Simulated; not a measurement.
# ZrGe: the cost of one run

Method: DFT PBE, scalar-relativistic, plane waves, PAW.

3 further runs of the same task are left out: 2 that didn't finish, 1 set aside as unsound or not needed.

**1. The starting structure**

The structure is hexagonal, space group P6/mmm (No. 191). The conventional cell has a = 2.681 Å, b = 2.681 Å, c = 5.545 Å, α = 90.00°, β = 90.00°, γ = 120.00°. Zr (site symmetry 6/mmm) is surrounded by 6 Zr at 2.68 Å and 2 Ge at 2.77 Å. Ge (site symmetry 6/mmm) has 6 Ge at 2.68 Å and 2 Zr at 2.77 Å as nearest neighbours.

As a file:

```cif
data_structure
_symmetry_space_group_name_H-M 'P6/mmm'
_symmetry_Int_Tables_number 191
_cell_length_a 2.6809
_cell_length_b 2.6809
_cell_length_c 5.5455
_cell_angle_alpha 90.000
_cell_angle_beta 90.000
_cell_angle_gamma 120.000
_cell_volume 34.52
loop_
_atom_site_label
_atom_site_type_symbol
_atom_site_symmetry_multiplicity
_atom_site_Wyckoff_symbol
_atom_site_fract_x
_atom_site_fract_y
_atom_site_fract_z
_atom_site_occupancy
Zr1 Zr 1 a 0.00000 0.00000 0.00000 1
Ge1 Ge 1 b 0.00000 0.00000 0.50000 1
```

Recipe of the guess: random cell by space group and Wyckoff sites (P6/mmm, No. 191). The dimensions are guesses.

**2. Probe: one point on a coarse mesh**

input.yaml reads:

```yaml
crystal:
  lattice:
    - [2.68087429, 0.0, 0.0]
    - [-1.34043714, 2.32170524, 0.0]
    - [0.0, 0.0, 5.54549881]
  atoms:
    - { symbol: Zr, position: [0.0, 0.0, 0.0] }
    - { symbol: Ge, position: [0.0, 0.0, 0.5] }
basis:
  ecutwfc: 420
kpoints:
  mp_grid: { grid: [6, 6, 4] }
hamiltonian:
  xc: pbe
scf:
  occupations: { method: gaussian, width: 0.1 }
  lower_state_search: "off"
output:
  forces: true
  stress: true
  eigenvalues: true
```

Run with:

```sh
$ dft run input.yaml --threads 1 --pin off --max-ram 2560MiB --backend cpu --events-out ev --progress --plain --runs-dir out
```

**Question.** How long does this run take on 1 thread of Intel Xeon at 2.70GHz, shared host, and how much memory does it need?

About 1.7 s, with a peak of 0.32 GiB.
